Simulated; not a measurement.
Theory: DFT PBE, scalar-relativistic, plane waves, PAW. All cells share a 420 eV cutoff and Γ-centred k meshes spaced at most about 0.3 Å⁻¹ (about 0.25 or finer for metals, 2π included). No spin polarisation.

All energies are static (0 K, no zero-point motion).

Task: Which of these relaxed structures of ScGa5 is the lowest in energy?
A. Space group P-6m2 (No. 187), hexagonal, a = 3.184 Å, c = 13.283 Å. Sc has 6 Ga at 2.92 Å and 6 Sc at 3.18 Å; around Ga on a site of symmetry 3m lie 3 Ga at 2.81 Å, 3 Sc at 2.92 Å and 6 Ga at 3.18 Å; Ga on a second site of symmetry 3m is surrounded by 6 Ga at 2.81–2.90 Å and 6 Ga at 3.18 Å; Ga on a site of symmetry -6m2 has 6 Ga at 2.90 Å and 6 Ga at 3.18 Å.
B. Space group P6/mmm (No. 191), hexagonal, a = 4.572 Å, c = 5.937 Å. Around Sc lie 14 Ga at 2.97–3.07 Å; Ga on a site of symmetry 3m is surrounded by 4 Ga at 2.64–2.79 Å, 3 Ga at 2.98 Å, 3 Sc at 3.07 Å and 1 Ga at 3.15 Å; Ga on a site of symmetry 6/mmm has 2 Sc at 2.97 Å and 12 Ga at 2.98 Å.
C. Space group P4/mmm (No. 123), tetragonal, a = 4.069 Å, c = 6.781 Å. Sc is surrounded by 12 Ga at 2.88–2.93 Å; Ga on a site of symmetry 2mm has 1 Ga at 2.57 Å, 6 Ga at 2.88–2.93 Å and 2 Sc at 2.93 Å; Ga on a site of symmetry 4/mmm has 4 Sc at 2.88 Å and 8 Ga at 2.93 Å.

Result: C. The next of these, B, lies 14 meV/atom higher. Counting all near atoms (those within 1.25 times the shortest distance at each site; a plus sign parts nearer from farther groups; a slash parts the counts of unlike sites): C has Sc 12, Ga 1+8/12; B has Sc 14, Ga 11/14; A has Sc 12, Ga 12. All come from invented guesses.

For metals, differences of a few meV/atom aren't resolved. Cells relaxed within their symmetry can be saddle points. Some types were kept out of the candidates beforehand, so the set may lack a known form.
